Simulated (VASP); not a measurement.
# C₃O₂: screened Coulomb integrals of an active space by constrained RPA

C₃O₂, molecule in box, 5 atoms in the cell. PBE, constrained RPA for the effective Coulomb interaction; PAW potentials O_GW, C_GW (PBE set).

Target states: HOMO-1 to LUMO+1; Empty bands asked for: 150; Cutoff of the response function (eV): 100.

## Input

INCAR.step1:
```
SYSTEM = C3O2
ENCUT = 420
PREC = Accurate
ISMEAR = -1
SIGMA = 0.02
LASPH = .TRUE.
EDIFF = 1E-7
GGA = PE
ALGO = Normal
NELM = 150
LWAVE = .TRUE.
LCHARG = .FALSE.
```

INCAR.step2, as INCAR.step1 but for:
```
- ALGO = Normal
- NELM = 150
+ ALGO = Exact
+ NELM = 1
+ NBANDS = 162
+ LOPTICS = .TRUE.
```

INCAR.step3:
```
SYSTEM = C3O2
ENCUT = 420
PREC = Accurate
ISMEAR = -1
SIGMA = 0.02
LASPH = .TRUE.
GGA = PE
ALGO = CRPA
NBANDS = 164
ENCUTGW = 100
PRECFOCK = Fast
LOCALIZED_BASIS = BLOCH
LWAVE = .FALSE.
LCHARG = .FALSE.
NCRPA_BANDS = 11 12 13 14
NTARGET_STATES = 11 12 13 14
```

KPOINTS:
```
k-points
0
Gamma
  1 1 1
```

POSCAR:
```
C3O2
1.0
    6.1000000000      0.0000000000      0.0000000000
    0.0000000000      9.6000000000      0.0000000000
    0.0000000000      0.0000000000      8.0200000000
O C
2 3
Direct
    0.5489590200      0.2862343800      0.6572693300
    0.4510409800      0.7137656200      0.3427306700
    0.5255000000      0.3879843800      0.5824189600
    0.4996475400      0.4999843800      0.5000374000
    0.4742049200      0.6119947900      0.4176059900
```

Commands (each step's output is kept before the next begins):
```
cat potpaw_PBE.64/O_GW/POTCAR potpaw_PBE.64/C_GW/POTCAR > POTCAR
cp INCAR.step1 INCAR
mpirun -np 4 vasp_std > vasp.out
cp INCAR.step2 INCAR
mpirun -np 4 vasp_std > vasp.out
cp INCAR.step3 INCAR
mpirun -np 4 vasp_std > vasp.out
```

## Result

- Screened Coulomb integral, mean over all pairs of target states (eV): 7.55
- Bare Coulomb integral, mean over all pairs (eV): 9.22
- Screened exchange between different states, mean (eV): 0.71
- Bare exchange between different states, mean (eV): 0.96

Target levels:

| Band | Energy (eV) | Occupation |
|---|---|---|
| 11 | -6.41 | 1.00 |
| 12 | -6.41 | 1.00 |
| 13 | -1.86 | 0.00 |
| 14 | -1.85 | 0.00 |

Screened density-density integrals (eV):

| Band | 11 | 12 | 13 | 14 |
|---|---|---|---|---|
| 11 | 8.02 | 7.45 | 7.56 | 7.23 |
| 12 | 7.45 | 8.07 | 7.24 | 7.60 |
| 13 | 7.56 | 7.24 | 7.89 | 7.39 |
| 14 | 7.23 | 7.60 | 7.39 | 7.93 |

Screened exchange integrals (eV):

| Band | 11 | 12 | 13 | 14 |
|---|---|---|---|---|
| 11 | 8.02 | 0.29 | 1.71 | 0.15 |
| 12 | 0.29 | 8.07 | 0.14 | 1.72 |
| 13 | 1.71 | 0.14 | 7.89 | 0.26 |
| 14 | 0.15 | 1.72 | 0.26 | 7.93 |

Bare density-density integrals (eV):

| Band | 11 | 12 | 13 | 14 |
|---|---|---|---|---|
| 11 | 10.12 | 9.51 | 8.98 | 8.64 |
| 12 | 9.51 | 10.20 | 8.64 | 9.04 |
| 13 | 8.98 | 8.64 | 9.64 | 9.11 |
| 14 | 8.64 | 9.04 | 9.11 | 9.70 |

Limits: the molecule sits in a small periodic box, whose images bear on all the integrals, and no larger one was tried.

VASP 6.6.1 took 1923 s on 4 cores (AMD EPYC 7R43 (Zen 3)), a shared host.
